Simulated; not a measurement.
## YSb: the change of energy above given cell and pressure with volume ratio

Plane-wave density functional theory, PAW datasets, Gaussian smearing 0.05 eV: equation of state, the given cell scaled in volume with shape and atoms relaxed at each volume. The results are calculated, by an electronic-structure code.

The cell before it is scaled or strained (space group Fm-3m, No. 225):
```
YSb
1.0
      0.0000     3.1011     3.1011
      3.1011     0.0000     3.1011
      3.1011     3.1011     0.0000
Y Sb
1 1
Direct
  0.50000 0.50000 0.50000
  0.00000 0.00000 0.00000
```

Settings of every row: paw set soft_2; functional PBE; spin treatment none; moment partition spheres; spin axis none; wave cutoff 420 eV; k mesh 10x10x10; symmetry use detected.

Atom hubbard u: 0 on all atoms.

| row | volume ratio | V (Å³/atom) | energy above given cell (meV per atom) | pressure (GPa) |
| --- | --- | --- | --- | --- |
| 1 | 0.945 | 28.183 | 19.36 | 3.866 |
| 2 | 0.96 | 28.631 | 10.16 | 2.725 |
| 3 | 0.98 | 29.227 | 2.61 | 1.331 |
| 4 | 1 | 29.824 | 0 | 0.068 |
| 5 | 1.02 | 30.42 | 1.89 | -1.077 |
| 6 | 1.04 | 31.017 | 7.86 | -2.109 |
| 7 | 1.07 | 31.911 | 23.53 | -3.472 |
| 8 | 1.1 | 32.806 | ? | ? |

Question: what energy above given cell and pressure should row 8 give?

Worked fit of energy above given cell. Take u = (V_r/V)^(2/3) − 1 with V_r = 29.824 Å³ an atom, which is twice the finite (Eulerian) strain; such expansions in the strain, on which the Birch-Murnaghan equation of state is built, carry the rest volume and the bulk modulus. The shown rows have u = 0.03845, 0.02759, 0.01357, 0, -0.0131, -0.02581, -0.04409. Least squares give energy above given cell = 0.012 + 20.5 × u + 12563.3 × u² meV per atom; a straight line predicts inner rows, each left out in turn, worse (root mean square 7.5 against 0.017 meV per atom). The rows lie off it by -0.01, 0.02, 0.01, -0.01, -0.01, 0.01, 0.00. Its lowest point lies at u = -0.0008, or V = 29.86 Å³ an atom, and the curvature there gives the bulk modulus with shape and atoms relaxed, B = (4/9)(1 + u)² E″(u)/V = 59.8 GPa. The withheld row has u = -0.06156, so the fit gives 0.012 + 20.5 × (-0.06156) + 12563.3 × (-0.06156)² = 46.36 meV per atom.

The calculation gave 46.25 meV per atom. The fit lies 0.11 meV per atom (0.24 % of the column's range) above it; its largest miss of a shown row is 0.02 meV per atom. This row lies beyond the range of the fit.

Worked fit of pressure. Take u = (V_r/V)^(2/3) − 1 with V_r = 29.824 Å³ an atom, which is twice the finite (Eulerian) strain; such expansions in the strain, on which the Birch-Murnaghan equation of state is built, carry the rest volume and the bulk modulus. The shown rows have u = 0.03845, 0.02759, 0.01357, 0, -0.0131, -0.02581, -0.04409. Least squares give pressure = 0.0669 + 90.158 × u + 224.62 × u² GPa; a straight line predicts inner rows, each left out in turn, worse (root mean square 0.13 against 0.0015 GPa). The rows lie off it by 0.000, 0.000, -0.001, 0.001, -0.001, 0.001, 0.000. The pressure vanishes at u = -0.0007, or V = 29.86 Å³ an atom, and there the bulk modulus with shape and atoms relaxed is B = −V dP/dV = (2/3)(1 + u) dP/du = 59.8 GPa. The withheld row has u = -0.06156, so the fit gives 0.0669 + 90.158 × (-0.06156) + 224.62 × (-0.06156)² = -4.632 GPa.

The calculation gave -4.651 GPa. The fit lies 0.019 GPa (0.22 % of the column's range) above it; its largest miss of a shown row is 0.001 GPa. This row lies beyond the range of the fit.

Cost: 8 of the runs behind this (PBE single point; inputs of 2 atoms) took 1.3 to 10 s of wall time each (median 1.6 s), on 2 threads of Arm Neoverse V1. Launch command: `dft run input.yaml --threads 2 --pin off --max-ram 2662MiB --backend cpu --events-out ev --progress --plain --runs-dir out`. The hosts were shared, and the program was a development build.
